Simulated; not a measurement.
Theory: DFT PBE, scalar-relativistic, plane waves, PAW. All cells share a 420 eV cutoff and Γ-centred k meshes spaced at most about 0.3 Å⁻¹ (about 0.25 or finer for metals, 2π included). No spin polarisation.

All energies are static (0 K, no zero-point motion).

Two forms of ZrTi2B3 were relaxed alike.

1.

Space group Cmcm (No. 63). a = 3.389 Å, b = 8.829 Å, c = 9.371 Å, α = 90.00°, β = 90.00°, γ = 90.00°
```csv
atom,site,symmetry,x,y,z
Zr,4c,m2m,0.0000,0.1489,0.7500
Ti,8f,m..,0.5000,0.3611,0.5812
B,8f,m..,0.0000,0.4464,0.4189
B,4c,m2m,0.0000,0.4418,0.7500
```

2.

Space group Cmcm (No. 63). a = 3.370 Å, b = 26.651 Å, c = 3.115 Å, α = 90.00°, β = 90.00°, γ = 90.00°
```json
{"atom": "Zr", "site": "4c", "symmetry": "m2m", "x": "0.5000", "y": "0.4477", "z": "0.7500"}
{"atom": "Ti", "site": "4c", "symmetry": "m2m", "x": "0.5000", "y": "0.2159", "z": "0.2500"}
{"atom": "Ti", "site": "4c", "symmetry": "m2m", "x": "0.5000", "y": "0.1262", "z": "0.7500"}
{"atom": "B", "site": "4c", "symmetry": "m2m", "x": "0.5000", "y": "0.0168", "z": "0.7500"}
{"atom": "B", "site": "4c", "symmetry": "m2m", "x": "0.0000", "y": "0.1525", "z": "0.2500"}
{"atom": "B", "site": "4c", "symmetry": "m2m", "x": "0.0000", "y": "0.1898", "z": "0.7500"}
```

Question: Which placement of the atoms is lower in energy, and by how much?

Answer: Cell 2 is lower, by 7 meV/atom. The two share one framework of sites and differ in which element sits where. Cell 1 has space group Cmcm (No. 63), 11.7 Å³/atom and no gap on its mesh; cell 2 has space group Cmcm (No. 63), 11.7 Å³/atom and no gap. Counting B atoms around Ti and Zr (those within 1.25 times the shortest such distance or 1.15 times the sum of covalent radii, 1.27 where that leaves under three; a plus sign parts nearer from farther groups; a slash parts the counts of unlike sites), cell 1 has Zr 7, Ti 6+1 and cell 2 has Zr 7, Ti 6+1/7. Cell 1 and cell 2 both hold B–B chains. In cell 1, Zr has 7 B at 2.47–2.59 Å and 8 Ti at 2.98–3.11 Å; Ti has 6 B at 2.40–2.42 Å, 1 B at 2.72 Å, 4 Ti at 2.89–3.16 Å and 4 Zr at 2.98–3.11 Å; B on a site of symmetry m is surrounded by 2 B at 1.79–1.87 Å, 4 Ti at 2.40 Å, 2 Zr at 2.47 Å and 1 Ti at 2.72 Å; 1 more site not described. In cell 2, Zr is surrounded by 6 B at 2.48–2.50 Å, 1 B at 2.67 Å, 4 Ti at 3.02 Å and 6 Zr at 3.11–3.37 Å; Ti on its first site has 7 B at 2.39–2.51 Å and 6 Ti at 2.85–2.93 Å; B on its first site has 2 B at 1.80 Å and 6 Zr at 2.48–2.50 Å; 3 more sites not described. Both come from invented guesses.

The k mesh leaves some 4 meV/atom of noise in the energy of each metallic cell. Cells relaxed within their symmetry can be saddle points.
